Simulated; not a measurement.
Computed with an electronic-structure code, DFT PBE, scalar-relativistic, plane waves, PAW. Settings: cutoff 420 eV, Γ-centred meshes spaced at most about 0.3 Å⁻¹, and about 0.25 Å⁻¹ or finer for metals (2π included), Gaussian smearing. No spin polarisation in the final relaxations.

Each of these unrelaxed guesses is relaxed in cell and atoms within its symmetry. A guess keeps its type if space group and coordination stay and the shape of the cell changes little (axis ratios within about 15 %, angles within 6°); the volume may change.

1. LiSb2P2

```
Li Sb P
1.0
     3.82390    0.00000    0.00000
     0.00000    3.82390    0.00000
     0.00000    0.00000    5.86988
Li Sb P
1 2 2
Direct
  0.00000 0.00000 0.87954
  0.00000 0.50000 0.25288
  0.50000 0.00000 0.25288
  0.00000 0.00000 0.50576
  0.50000 0.50000 0.00000
```

2. NaIn3H2

```
Na In H
1.0
     5.95898    0.00000    0.00000
    -2.97949    5.16063    0.00000
     0.00000    0.00000    3.46716
Na In H
1 3 2
Direct
  0.00000 0.00000 0.00000
  0.50000 0.00000 0.50000
  0.50000 0.50000 0.50000
  0.00000 0.50000 0.50000
  0.33333 0.66667 0.00000
  0.66667 0.33333 0.00000
```

3. TePd2

```
Te Pd
1.0
     0.00000    3.85309    3.85309
     3.85309    0.00000    3.85309
     3.85309    3.85309    0.00000
Te Pd
2 4
Cartesian
  3.8531 3.8531 3.8531
  5.7796 5.7796 5.7796
  0.9633 0.9633 0.9633
  0.9633 2.8898 2.8898
  2.8898 2.8898 0.9633
  2.8898 0.9633 2.8898
```

4. NaSiH2

```
Na Si H
1.0
     2.50002    0.00000    0.00000
     0.00000    3.40535    0.00000
     0.00000    0.00000    6.04238
Na Si H
1 1 2
Direct
  0.50000 0.00000 0.56406
  0.00000 0.50000 0.44518
  0.00000 0.00000 0.21787
  0.50000 0.50000 0.77289
```

**Question.** Which keep their type?

**Answer.** Guesses 2 and 3 keep their type.

```tsv
guess	kept	start group	end group	V start (Å³/atom)	V end	b/a and c/a, end over start	nearest neighbours start	nearest neighbours end
1	no	P4mm	P4mm	17.2	27.2	1.00, 0.63	Li 1, P 4/5, Sb 8	Li 2, P 4/6, Sb 4
2	yes	P6/mmm	P6/mmm	17.8	20.3	1.00, 0.94	H 6, In 4, Na 20	H 6, In 4, Na 20
3	yes	Fd-3m	Fd-3m	19.1	19.1	1.00, 1.00	Pd 6, Te 16	Pd 6, Te 16
4	no	Pmm2	P4mm	12.9	13.3	-	H 4/6, Na 8, Si 10	H 2, Na 4, Si 4
```

Neighbours count within 15 % of an atom's shortest distance; end groups are read at 0.02 Å (0.05 Å in metals).

Spin–orbit coupling, which can matter for Sb and Te, is left out. In LiSb2P2 P4mm an odd number of electrons in the primitive cell allows no gap without spin; a larger cell or a magnetic state could open one. A magnetic state wasn't ruled out in cells without spin, among them LiSb2P2 P4mm, NaSiH2 P4mm. Cells relaxed within their symmetry can be saddle points.

In counts of neighbours, a slash parts the counts of unlike sites.

Time and hardware: 4 of the runs behind this (PBE cell relaxation; inputs of 4 to 6 atoms) took 33 s to 3.5 min of wall time each, on one thread of various AMD EPYC, Arm Neoverse and Intel Xeon processors. Launch command: `dft run input.yaml --threads 1 --pin off --max-ram 2048MiB --backend cpu --events-out ev --progress --plain --runs-dir out`. The hosts were shared, so the times are rough. The program was a development build.
